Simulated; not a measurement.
Method: DFT PBE, scalar-relativistic, plane waves, PAW. All cells share a 420 eV cutoff and Γ-centred k meshes spaced at most about 0.3 Å⁻¹ (about 0.25 or finer for metals, 2π included). No spin polarisation.

Temperature and zero-point effects are left out.

Two forms of Bi6O were relaxed alike.

A.

```cif
data_structure
_symmetry_space_group_name_H-M 'R-3:H'
_symmetry_Int_Tables_number 148
_cell_length_a 6.2441
_cell_length_b 6.2441
_cell_length_c 17.2057
_cell_angle_alpha 90.000
_cell_angle_beta 90.000
_cell_angle_gamma 120.000
_cell_volume 580.95
loop_
_atom_site_label
_atom_site_type_symbol
_atom_site_symmetry_multiplicity
_atom_site_Wyckoff_symbol
_atom_site_fract_x
_atom_site_fract_y
_atom_site_fract_z
_atom_site_occupancy
Bi1 Bi 18 f 0.99537 0.35637 0.08421 1
O1 O 3 a 0.00000 0.00000 0.00000 1
```

B.

```cif
data_structure
_symmetry_space_group_name_H-M 'P-31m'
_symmetry_Int_Tables_number 162
_cell_length_a 6.2103
_cell_length_b 6.2103
_cell_length_c 5.8509
_cell_angle_alpha 90.000
_cell_angle_beta 90.000
_cell_angle_gamma 120.000
_cell_volume 195.42
loop_
_atom_site_label
_atom_site_type_symbol
_atom_site_symmetry_multiplicity
_atom_site_Wyckoff_symbol
_atom_site_fract_x
_atom_site_fract_y
_atom_site_fract_z
_atom_site_occupancy
Bi1 Bi 6 k 0.35968 0.00000 0.24230 1
O1 O 1 a 0.00000 0.00000 0.00000 1
```

Task: Which would you expect to be lower, and how large is the difference?

Result: They are level within the accuracy (3 meV/atom apart, with A the lower in these runs). A has space group R-3 (No. 148), 27.7 Å³/atom and no gap on its mesh; B has space group P-31m (No. 162), 27.9 Å³/atom and no gap. Counting Bi atoms around O (those within 1.25 times the shortest such distance or 1.15 times the sum of covalent radii, 1.27 where that leaves under three; the shortest distance is added where it exceeds 1.18 times the sum of covalent radii), A has O 6 from 2.7 Å and B has O 6 from 2.6 Å. In A, around Bi lie 1 O at 2.67 Å, 10 Bi at 3.39–3.66 Å and 2 Bi at 3.88 Å; O is surrounded by 6 Bi at 2.67 Å. In B, Bi is surrounded by 1 O at 2.65 Å and 12 Bi at 3.33–3.87 Å; O has 6 Bi at 2.65 Å. Both come from invented guesses.

For metals, differences of a few meV/atom aren't resolved. These runs have no spin–orbit coupling, which can matter for Bi. Cells relaxed within their symmetry can be saddle points.
